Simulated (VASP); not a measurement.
# Sn: elastic tensor from stress against strain

Sn, Fd-3m (no. 227), 2 atoms in the cell. PBEsol, elastic tensor from stress against strain; PAW potentials Sn_d (PBE set).

Geometry: relaxed with this functional; Strain step: 0.005.

## Input

INCAR:
```
  PREC = Accurate
  ENCUT = 430
  EDIFF = 1E-7
  ISMEAR = 1
  SIGMA = 0.2
  LREAL = F
  LASPH = T
  ALGO = Normal
  NELM = 120
  LWAVE = F
  LCHARG = F
  GGA = PS
  ISIF = 2
  KPAR = 4
  IBRION = 2
  NSW = 30
  EDIFFG = -0.002
```

KPOINTS:
```
Automatic mesh
0
Gamma
  17 17 17
  0 0 0
```

POSCAR.step1:
```
Sn
 1.0000000000000000
     0.0000000000000000    3.2700658519936887    3.2700658519936887
     3.2537155227337204    0.0000000000000000    3.2700658519936887
     3.2537155227337204    3.2700658519936887    0.0000000000000000
 Sn
   2
Direct
  0.7500000000000000  0.7500000000000000  0.7500000000000000
  0.5000000000000000  0.5000000000000000  0.5000000000000000
```

POSCAR.step2:
```
Sn
 1.0000000000000000
     0.0000000000000000    3.2700658519936887    3.2700658519936887
     3.2864161812536570    0.0000000000000000    3.2700658519936887
     3.2864161812536570    3.2700658519936887    0.0000000000000000
 Sn
   2
Direct
  0.7500000000000000  0.7499999999999997  0.7500000000000000
  0.5000000000000000  0.4999999999999999  0.5000000000000000
```

POSCAR.step3:
```
Sn
 1.0000000000000000
     0.0000000000000000    3.2618906873637044    3.2618906873637044
     3.2700658519936887   -0.0081751646299842    3.2700658519936887
     3.2700658519936887    3.2700658519936887   -0.0081751646299842
 Sn
   2
Direct
  0.7500000000000000  0.7499999999999999  0.7499999999999999
  0.5000000000000001  0.4999999999999999  0.4999999999999999
```

POSCAR.step4:
```
Sn
 1.0000000000000000
     0.0000000000000000    3.2782410166236731    3.2782410166236731
     3.2700658519936887    0.0081751646299842    3.2700658519936887
     3.2700658519936887    3.2700658519936887    0.0081751646299842
 Sn
   2
Direct
  0.7500000000000001  0.7500000000000001  0.7499999999999999
  0.5000000000000001  0.5000000000000000  0.4999999999999999
```

Commands (each step's output is kept before the next begins):
```
cat potpaw_PBE.64/Sn_d/POTCAR > POTCAR
cp POSCAR.step1 POSCAR
mpirun -np 4 vasp_std > vasp.out
rm WAVECAR CHG
cp POSCAR.step2 POSCAR
mpirun -np 4 vasp_std > vasp.out
rm WAVECAR CHG
cp POSCAR.step3 POSCAR
mpirun -np 4 vasp_std > vasp.out
rm WAVECAR CHG
cp POSCAR.step4 POSCAR
mpirun -np 4 vasp_std > vasp.out
```

## Result

- Bulk modulus (GPa): 41.7
- Shear modulus (GPa): 22.9
- Lowest eigenvalue of the elastic tensor (GPa): 29.6

Elastic tensor (GPa):

|  | xx | yy | zz | yz | xz | xy |
|---|---|---|---|---|---|---|
| xx | 62.5 | 31.3 | 31.3 | 0.0 | 0.0 | 0.0 |
| yy | 31.3 | 62.5 | 31.3 | 0.0 | 0.0 | 0.0 |
| zz | 31.3 | 31.3 | 62.5 | 0.0 | 0.0 | 0.0 |
| yz | 0.0 | 0.0 | 0.0 | 29.6 | 0.0 | 0.0 |
| xz | 0.0 | 0.0 | 0.0 | 0.0 | 29.6 | 0.0 |
| xy | 0.0 | 0.0 | 0.0 | 0.0 | 0.0 | 29.6 |

Limits: the cell was relaxed beforehand at a higher cutoff and on a dense mesh; whether these settings would do for relaxing it wasn't tried.

VASP 6.6.1 took 443 s on 4 cores (Intel Xeon Platinum 8175M @ 2.50GHz (Skylake/Cascade Lake)), a shared host.
